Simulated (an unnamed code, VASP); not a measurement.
# One calculation of Cd, two programs

File INCAR:

```
SYSTEM = Cd
PREC = Accurate
ENCUT = 600
EDIFF = 1E-6
ISMEAR = 0
SIGMA = 0.1
LREAL = .FALSE.
LASPH = .TRUE.
NELM = 100
ALGO = Normal
ISIF = 3
LWAVE = .FALSE.
LCHARG = .FALSE.
GGA = PE
IBRION = 2
NSW = 100
EDIFFG = -0.01
```

The input KPOINTS:

```
Automatic mesh
0
G
  21 21 21
  0 0 0
```

POSCAR

```
Cd
1.0
    2.4391255711      1.4082298051      1.1436589878
   -2.4391255711      1.4082298051      1.1436589878
    0.0000000000     -2.8164596102      1.1436589878
Cd
1
Direct
    0.5000000000      0.5000000000      0.5000000000
```

Input for the unnamed code:

```yaml
crystal:
  lattice:
    - [2.4391255711, 1.4082298051, 1.1436589878]
    - [-2.4391255711, 1.4082298051, 1.1436589878]
    - [0.0, -2.8164596102, 1.1436589878]
  atoms:
    - { symbol: Cd, position: [0.5, 0.5, 0.5] }
basis:
  ecutwfc: 420
kpoints:
  mp_grid: { grid: [21, 21, 21] }
hamiltonian:
  xc: pbe
scf:
  occupations: { method: gaussian, width: 0.1 }
output:
  forces: true
  stress: true
  eigenvalues: true
relax:
  adjacent_minimum: "off"
  f_tol: 0.01
  max_steps: 80
  cell: { stress_tol: 0.05 }
```

Alike in both runs: task relaxation of cell and atoms; functional PBE; k mesh 21 × 21 × 21; occupations gaussian, width 0.1 eV; no spin polarisation.

|  | VASP | unnamed code |
| --- | --- | --- |
| version | VASP 6.6.1 | unnamed code |
| potentials or method | VASP PAW PBE potentials, release 64 (Cd) | scalar-relativistic, plane waves, PAW |
| plane-wave cutoff (eV) | 600 | 420 |
| valence electrons in the cell | 12 | 20 |

|  | VASP | unnamed code | unnamed code less VASP |
| --- | --- | --- | --- |
| gap on the k mesh at the Fermi level, each at its own relaxed structure (eV) | none | none | - |
| relaxed volume (Å³/atom) | 23.64 | 23.71 | +0.077 |
| relaxed cell length with the largest relative difference (Å) | 3.043 | 3.029 | -0.0135 |

A gap of «none» marks a metal or a gap that the smearing closes. The two sets of potentials don't hold the same shells in valence.
